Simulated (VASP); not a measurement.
# MgO: convergence, infrared activities and static dielectric tensor

MgO, Fm-3m (no. 225), 2 atoms in the cell. PBE, infrared activities and static dielectric tensor; PAW potentials Mg, O (PBE set). VASP 6.6.1.

Wanted: optical frequencies within 3 cm⁻¹; high-frequency dielectric tensor within 1 %; static dielectric tensor within 3 %; Born charges within 0.03 e.

Geometry: relaxed with this functional.

POSCAR:
```
MgO
1.0
    0.0000000000      2.1224049086      2.1224049086
    2.1224049086      0.0000000000      2.1224049086
    2.1224049086      2.1224049086      0.0000000000
Mg O
1 1
Direct
    0.0000000000      0.0000000000      0.0000000000
    0.5000000000      0.5000000000      0.5000000000
```

The series start from k mesh: 10x10x10; Plane-wave cutoff (eV): 520; SCF threshold (eV): 1e-8; Precision mode: Accurate; Method: perturbation theory (IBRION 8, LEPSILON); Projectors in real space: False. Each series keeps the choices made before it, and each single choice may use up half of a tolerance.

## k mesh

| k mesh | Optical frequencies, largest deviation (cm⁻¹) | High-frequency dielectric tensor | Static dielectric tensor | Born charges, largest deviation (e) | SCF iterations |
|---|---|---|---|---|---|
| 6x6x6 | 0.0 | 3.187 | 10.69 | 0.003 | 97 |
| 8x8x8 | 0.0 | 3.165 | 10.64 | 0.000 | 105 |
| 10x10x10 | 0.0 | 3.162 | 10.64 | 0.000 | 104 |
| 12x12x12 | 0.0 | 3.162 | 10.64 | 0.000 | 106 |
| 16x16x16 (reference) | 0.0 | 3.162 | 10.64 | 0.000 | 105 |

Chosen: 8x8x8, the loosest value from which every tighter one stays within half of the tolerance.

## Plane-wave cutoff (eV)

| Plane-wave cutoff (eV) | Optical frequencies, largest deviation (cm⁻¹) | High-frequency dielectric tensor | Static dielectric tensor | Born charges, largest deviation (e) | SCF iterations | Time (s) |
|---|---|---|---|---|---|---|
| 320 | 7.1 | 3.128 | 10.18 | 0.027 | 93 | 37 |
| 400 | 0.7 | 3.158 | 10.63 | 0.003 | 107 | 46 |
| 460 | 1.4 | 3.163 | 10.63 | 0.001 | 98 | 52 |
| 520 | 1.3 | 3.165 | 10.64 | 0.000 | 105 | 50 |
| 600 | 1.1 | 3.164 | 10.65 | 0.000 | 98 | 51 |
| 720 (reference) | 0.0 | 3.163 | 10.69 | 0.000 | 105 | 83 |

Chosen: 400.

## SCF threshold (eV)

| SCF threshold (eV) | Optical frequencies, largest deviation (cm⁻¹) | High-frequency dielectric tensor | Static dielectric tensor | Born charges, largest deviation (e) | SCF iterations |
|---|---|---|---|---|---|
| 1e-5 | 1.1 | 3.158 | 10.59 | 0.000 | 72 |
| 1e-6 | 0.2 | 3.158 | 10.62 | 0.000 | 82 |
| 1e-7 | 0.0 | 3.158 | 10.63 | 0.000 | 98 |
| 1e-8 (reference) | 0.0 | 3.158 | 10.63 | 0.000 | 107 |

Chosen: 1e-5.

## Precision mode

| Precision mode | Optical frequencies, largest deviation (cm⁻¹) | High-frequency dielectric tensor | Static dielectric tensor | Born charges, largest deviation (e) | SCF iterations | Time (s) |
|---|---|---|---|---|---|---|
| Accurate | 0.0 | 3.158 | 10.59 | 0.000 | 72 | 44 |
| Normal | 0.3 | 3.158 | 10.57 | 0.000 | 72 | 25 |
| Single | 2.4 | 3.158 | 10.66 | 0.000 | 72 | 43 |

Chosen: Normal, the fastest of those that stay within half of the tolerance.

## Method

| Method | Optical frequencies, largest deviation (cm⁻¹) | High-frequency dielectric tensor | Static dielectric tensor | Born charges, largest deviation (e) | SCF iterations | Time (s) |
|---|---|---|---|---|---|---|
| perturbation theory (IBRION 8, LEPSILON) | 0.0 | 3.158 | 10.57 | 0.000 | 72 | 25 |
| IBRION 6 with LEPSILON | 1.7 | 3.158 | 10.51 | 0.000 | 69 | 27 |
| IBRION 8, LEPSILON, LPEAD | 0.0 | 3.154 | 10.6 | 0.003 | 57 | 42 |

Chosen: perturbation theory (IBRION 8, LEPSILON); no other choice that stays within half of the tolerance saves 30 % of the time.

## Projectors in real space

| Projectors in real space | Optical frequencies, largest deviation (cm⁻¹) | High-frequency dielectric tensor | Static dielectric tensor | Born charges, largest deviation (e) | SCF iterations | Time (s) |
|---|---|---|---|---|---|---|
| False | 0.0 | 3.158 | 10.57 | 0.000 | 72 | 25 |
| Auto | 10.2 | 3.158 | 10.17 | 0.000 | 72 | 50 |

Chosen: False.

## All choices together

| Input | Optical frequencies, largest deviation (cm⁻¹) | High-frequency dielectric tensor | Static dielectric tensor | Born charges, largest deviation (e) |
|---|---|---|---|---|
| program defaults, k mesh 6x6x6 (naive) | 1.2 | 3.163 | 10.64 | 0.000 |
| chosen settings | 2.1 | 3.158 | 10.57 | 0.003 |
| reference settings throughout | 0.0 | 3.16 | 10.68 | 0.000 |

The tolerance is met.

Values of the reference run: Optical frequencies: 372.6, 372.6, 372.6 cm⁻¹.

## The input

INCAR:
```
SYSTEM = MgO
PREC     = Normal         ! precision mode
ENCUT    = 400            ! plane-wave cutoff, eV
EDIFF    = 1E-5           ! SCF threshold, eV
ISMEAR   = 0              ! smearing method
SIGMA    = 0.02           ! smearing width, eV
LREAL    = .FALSE.        ! projectors in reciprocal space
LASPH    = .TRUE.         ! aspherical terms in the spheres
ALGO     = Normal         ! electronic algorithm
NELM     = 120            ! most SCF steps
LWAVE    = .FALSE.        ! write WAVECAR
LCHARG   = .FALSE.        ! write CHGCAR
GGA      = PE             ! functional
IBRION   = 8              ! ionic algorithm
NSW      = 1              ! ionic steps
LEPSILON = .TRUE.         ! dielectric tensor by DFPT
KPAR     = 2             
```

KPOINTS:
```
Automatic mesh
0
Gamma
  8 8 8
  0 0 0
```

Commands:
```
cat potpaw_PBE.64/Mg/POTCAR potpaw_PBE.64/O/POTCAR > POTCAR
mpirun -np 2 vasp_std > vasp.out
```

The naive input happens to agree within the tolerance here, in 12 s.

Limits: differences of forces, stresses or dipoles magnify SCF noise, so a threshold of 1e-7 eV is safer than a looser one that happens to pass; the cell was relaxed beforehand at a higher cutoff and on a dense mesh; whether these settings would do for relaxing it wasn't tried.

The chosen input took VASP 6.6.1 25 s on 2 cores (Intel Xeon Platinum 8259CL @ 2.50GHz (Skylake/Cascade Lake)), a shared host.

## An input that fails: local fields at Hartree level alone give no Born charges

It runs to its end, but its output holds no ionic response, so neither infrared activities nor a static dielectric tensor.

Changes against the starting input:
```
+ LRPA = True
```
